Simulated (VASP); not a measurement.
# SnSe₂, Mössbauer parameters: which settings are enough?

SnSe₂, P-3m1 (no. 164), 3 atoms in the cell. PBE, Moessbauer parameters; PAW potentials Sn_d, Se (PBE set). VASP 6.6.1.

Wanted: quadrupole splitting within 0.02 mm/s.

POSCAR:
```
SnSe2
1.0
    3.8110000000      0.0000000000      0.0000000000
   -1.9055000000      3.3004228138      0.0000000000
    0.0000000000      0.0000000000      6.1360000000
Sn Se
1 2
Direct
    0.0000000000      0.0000000000      0.0000000000
    0.6666666667      0.3333333333      0.7510000000
    0.3333333333      0.6666666667      0.2490000000
```

The series start from ENCUT (eV): 400; k mesh: 12 × 12 × 7; EDIFF (eV): 1e-7; LREAL: no; PREC: Accurate. Each series keeps the choices made before it, and each single choice may use up half of a tolerance.

## ENCUT (eV)

| ENCUT (eV) | Quadrupole splitting, largest deviation (mm/s) | SCF iterations | Time (s) |
|---|---|---|---|
| 250 | 0.000 | 14 | 16 |
| 300 | 0.000 | 14 | 17 |
| 400 | 0.000 | 14 | 31 |
| 450 | 0.000 | 14 | 34 |
| 500 | 0.000 | 14 | 42 |
| 600 (reference) | 0.000 | 14 | 53 |

Chosen: 250, the loosest value from which every tighter one stays within half of the tolerance.

## k mesh

| k mesh | Quadrupole splitting, largest deviation (mm/s) | SCF iterations | Time (s) |
|---|---|---|---|
| 5 × 5 × 3 | 0.035 | 14 | 3.9 |
| 6 × 6 × 4 | 0.018 | 14 | 5.9 |
| 8 × 8 × 4 | 0.003 | 14 | 7.5 |
| 10 × 10 × 5 | 0.001 | 14 | 9.8 |
| 12 × 12 × 7 | 0.000 | 14 | 16 |
| 14 × 14 × 8 | 0.000 | 14 | 18 |
| 16 × 16 × 9 (reference) | 0.000 | 14 | 30 |

Chosen: 8 × 8 × 4.

## EDIFF (eV)

| EDIFF (eV) | Quadrupole splitting, largest deviation (mm/s) | SCF iterations | Time (s) |
|---|---|---|---|
| 0.0001 | 0.000 | 10 | 5.5 |
| 1e-5 | 0.000 | 12 | 6.4 |
| 1e-6 | 0.000 | 12 | 6.8 |
| 1e-7 | 0.000 | 14 | 7.5 |
| 1e-8 (reference) | 0.000 | 16 | 9.0 |

Chosen: 0.0001.

## LREAL

| LREAL | Quadrupole splitting, largest deviation (mm/s) | SCF iterations | Time (s) |
|---|---|---|---|
| no | 0.000 | 10 | 5.5 |
| Auto | 0.000 | 10 | 6.1 |

Chosen: no; no other choice that stays within half of the tolerance saves 30 % of the time.

## PREC

| PREC | Quadrupole splitting, largest deviation (mm/s) | SCF iterations | Time (s) |
|---|---|---|---|
| Accurate | 0.000 | 10 | 5.5 |
| Normal | 0.001 | 10 | 3.4 |

Chosen: Accurate; Normal would be accurate enough too and is faster here.

## All choices together

| Input | Quadrupole splitting, largest deviation (mm/s) | Time (s) |
|---|---|---|
| defaults, on a 10 × 10 × 5 mesh (naive) | 0.005 | 2.9 |
| chosen settings | 0.003 | 5.5 |
| reference settings throughout | 0.000 | 121 |

The tolerance is met.

Values of the reference run: Quadrupole splitting: -0.0374 mm/s.

## The input

INCAR:
```
SYSTEM = SnSe2
GGA      = PE             ! functional
PREC     = Accurate       ! precision mode
ENCUT    = 250            ! plane-wave cutoff, eV
EDIFF    = 1E-4           ! SCF threshold, eV
LREAL    = .False.        ! projectors in reciprocal space
LASPH    = .True.         ! aspherical terms in the spheres
ALGO     = Normal         ! electronic algorithm
NELM     = 120            ! most SCF steps
LWAVE    = .False.        ! write WAVECAR
LCHARG   = .False.        ! write CHGCAR
ISMEAR   = 0              ! smearing method
SIGMA    = 0.02           ! smearing width, eV
LEFG     = .True.       
QUAD_EFG = -132 0       
KPAR     = 2             
```

KPOINTS:
```
Automatic mesh
0
Gamma
  8 8 4
  0 0 0
```

Commands:
```
cat potpaw_PBE.64/Sn_d/POTCAR potpaw_PBE.64/Se/POTCAR > POTCAR
mpirun -np 2 vasp_std > vasp.out
```

The naive input happens to agree within the tolerance here, in 2.9 s.

The chosen input took VASP 6.6.1 5.5 s on 2 cores (Intel Xeon 6975P-C (Granite Rapids)), a shared host.

## An input that fails: one k point for a small cell

It runs to its end, but against the unchanged starting input it is off by 2.758 mm/s in the quadrupole splitting.

k mesh: 12 × 12 × 7 becomes 1 × 1 × 1.

Changes against the starting input:
```
- KPAR = 2
```
